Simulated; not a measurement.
The calculation used DFT PBE, scalar-relativistic, plane waves, PAW. Cutoff 420 eV, Γ-centred meshes of about 0.25 Å⁻¹ or finer for metals and 0.3 Å⁻¹ for insulators (2π included), Gaussian smearing. These runs have no spin polarisation.

These are static total energies at zero pressure.

Compare these two cells of Sc6As, each relaxed at this level.

A. Space group P-31m (No. 162), trigonal, a = 5.976 Å, c = 5.590 Å. Sc has 1 As at 2.61 Å and 12 Sc at 3.16–3.78 Å; As is surrounded by 6 Sc at 2.61 Å.

B. Space group P6/mmm (No. 191), hexagonal, a = 5.967 Å, c = 5.406 Å. Sc on a site of symmetry -6m2 is surrounded by 6 Sc at 3.21 Å and 6 Sc at 3.44 Å; Sc on a site of symmetry mmm is surrounded by 4 Sc at 2.98 Å, 2 As at 2.98 Å and 4 Sc at 3.21 Å; Sc on a site of symmetry 6/mmm is surrounded by 2 As at 2.70 Å and 6 Sc at 3.44 Å; around As lie 2 Sc at 2.70 Å and 6 Sc at 2.98 Å.

**Question.** Which would you expect to be lower, and how large is the difference?

**Answer.** A is lower, by 92 meV/atom. A has space group P-31m (No. 162), 24.7 Å³/atom and no gap on its mesh; B has space group P6/mmm (No. 191), 23.8 Å³/atom and no gap. Counting Sc atoms around As (those within 1.25 times the shortest such distance or 1.15 times the sum of covalent radii; a plus sign parts nearer from farther groups), A has As 6 and B has As 2+6. The lower one is the more open, so pressure narrows the difference. Both come from trial cells of a structure search, whose lowest cell (I4/mcm, 23.4 Å³/atom) lies 51 meV/atom below the lower of the two.

A magnetic state wasn't ruled out in cells without spin, among them P6/mmm. Trial moments fell under 0.15 μB along the way in P-31m; another start might hold them. Cells relaxed within their symmetry can be saddle points. Some types were kept out of the candidates beforehand, so the set may lack a known form.

Wall time of the runs, where recorded: PBE single point (2 runs, 7 atoms), 23 to 37 s each; PBE cell relaxation (3 runs, 7 to 14 atoms), 72 s to 11 min each. They ran on one thread of Intel Xeon at 2.7 GHz. Launch command: `dft run input.yaml --threads 1 --pin off --max-ram 2560MiB --backend cpu --events-out ev --progress --plain --runs-dir out`. Each time covers all that its run computed. The hosts were shared, and the program was a development build.
